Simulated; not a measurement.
## Strain and the gap of Cd2SeS (ordering on zincblende)

Cd2SeS, ordered on the zincblende lattice (R3m) with 4 atoms a cell, relaxed with r2SCAN. Space group R3m (No. 160), trigonal; a = 4.245 Å, c = 20.827 Å in the conventional setting, 27.09 Å³ an atom. S is surrounded by 4 Cd at 2.54–2.57 Å; Se is surrounded by 4 Cd at 2.63–2.66 Å; Cd is surrounded by 3 S at 2.57 Å and 1 Se at 2.66 Å; Cd is surrounded by 1 S at 2.54 Å and 3 Se at 2.63 Å.

The axes x, y and z are those of this cell:
```xyz
4
Lattice="2.1226 1.2255 6.9424 -2.1226 1.2255 6.9424 0.0000 -2.4510 6.9424" Properties=species:S:1:pos:R:3 pbc="T T T"
S     0.0000    0.0000   -0.0143
Se    0.0000    0.0000   10.4315
Cd    0.0000    0.0000   13.0874
Cd    0.0000    0.0000    2.5293
```

Unstrained: With PBE the gap is 0.682 eV and direct, at Γ. r2SCAN gives a direct gap of 1.140 eV at Γ. Meshes: PBE 8×8×8, r2SCAN 8×8×8. Strains are changes of length per length. After each strain the atoms were relaxed again with r2SCAN in this cell and within any symmetry left, so distortions that break it or need a larger cell weren't tested; points keep the names that they have in the unstrained zone. No spin polarisation and no zero-point or thermal motion; the cell was built from a prototype and may be hypothetical.

Changes of the least gap in eV (an overlap counts as a negative gap):
```csv
strain,volume change (%),space group,PBE,r2SCAN,"energy rise, r2SCAN (meV/atom)"
"epitaxial +1.12 % in the xy plane, free normal strain -0.97 %",+1.3,R3m,+0.010,+0.008,2.0
```

Epitaxial +1.12 % in the xy plane, free normal strain -0.97 %. r2SCAN: the gap goes from 1.140 to 1.148 eV (+0.008 eV); with r2SCAN the top three valence levels at Γ, grouped 2+1 from the top over 149 meV, become 2+1 over 54 meV. Stress change with r2SCAN, compression positive: xx -1.01, yy -1.01, zz -0.02 GPa.

The runs are scalar-relativistic, without spin-orbit coupling.

The splittings at Γ are without spin-orbit coupling, which is tenths of an eV in such compounds, regroups them and changes the shifts of the gap.

Wall-clock times with 4 atoms in the input: PBE single point, 7.6 s on 4 threads; PBE band structure, 39 s on 2 threads; r2SCAN single point (2 runs), 20 to 62 s each on 2 to 4 threads; PBE relaxation, 41 s on 2 threads; r2SCAN relaxation, 98 s on 2 threads. They ran on Arm Neoverse N1 (where recorded). Launch command of the longest: `dft run input.yaml --threads 2 --pin off --max-ram 2211MiB --backend cpu --events-out ev --progress --plain --runs-dir out`. The times give a sense of scale, and aren't a controlled comparison. Some hosts were shared, and the program was a development build.
